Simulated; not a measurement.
Level of theory: DFT PBE, scalar-relativistic, plane waves, PAW. Settings: cutoff 420 eV, Γ-centred meshes spaced at most about 0.3 Å⁻¹, and about 0.25 Å⁻¹ or finer for metals (2π included), Gaussian smearing. No spin polarisation.

Each guess is relaxed in cell and atoms at zero pressure, on a coarse mesh first where it starts far from rest and then on a converged one. The steps can't lower the symmetry of the start, but it can rise. Energies are static (0 K, no zero-point motion).

Two unrelaxed guesses for PtSeS4:

A.

```xyz
6
Lattice="4.3593 0.0000 0.0000 0.0000 4.3593 0.0000 0.0000 0.0000 6.2566" Properties=species:S:1:pos:R:3 pbc="T T T"
Pt    2.1797    2.1797    3.1283
Se    0.0000    0.0000    0.0000
S     2.1797    0.0000    4.5916
S     0.0000    2.1797    1.6651
S     2.1797    0.0000    1.6651
S     0.0000    2.1797    4.5916
```

B.

```xyz
6
Lattice="5.8273 0.0000 0.0000 -2.9137 5.0466 0.0000 0.0000 0.0000 4.8140" Properties=species:S:1:pos:R:3 pbc="T T T"
Pt    0.0000    3.3644    0.0000
Se    0.0000    0.0000    0.0000
S     2.9137    1.6822    0.0000
S     0.0000    5.0398    2.4070
S    -1.4510    2.5267    2.4070
S     1.4510    2.5267    2.4070
```

Task: Which guess leads to the lower structure, and by how much?

Result: A ends lower, by 66 meV/atom. A: P4/mmm at 19.8 Å³/atom → P4/mmm at 19.3 Å³/atom; B: P-6m2 at 23.6 Å³/atom → P-6m2 at 19.7 Å³/atom. The shortest distance is 2.60 Å (Pt–S) in the end of A and 2.42 Å (Pt–S) in the end of B. End of A. Conventional cell: a = 4.306 Å, c = 6.255 Å. Pt is surrounded by 8 S at 2.60 Å; around Se lie 8 S at 2.72 Å; around S lie 2 Pt at 2.60 Å, 2 Se at 2.72 Å, 5 S at 2.93–3.04 Å and 1 S at 3.33 Å. End of B. Conventional cell: a = 6.561 Å, c = 3.173 Å. Pt has 6 S at 2.42 Å; around Se lie 2 Se at 3.17 Å, 15 S at 3.64–3.79 Å and 3 Pt at 3.79 Å; S on a site of symmetry -6m2 has 6 S at 2.52 Å; 1 more site not described.

Ends held by symmetry can be saddle points. Neither end is the lowest form computed: that has space group P-3m1 (No. 164) and lies 0.61 eV/atom below the better end. Even the lowest of the cells shown lies +0.57 eV/atom against the elements. These runs have no spin–orbit coupling, which can matter for Pt. Some candidate types were left out of the draw beforehand, so a known form may be missing.
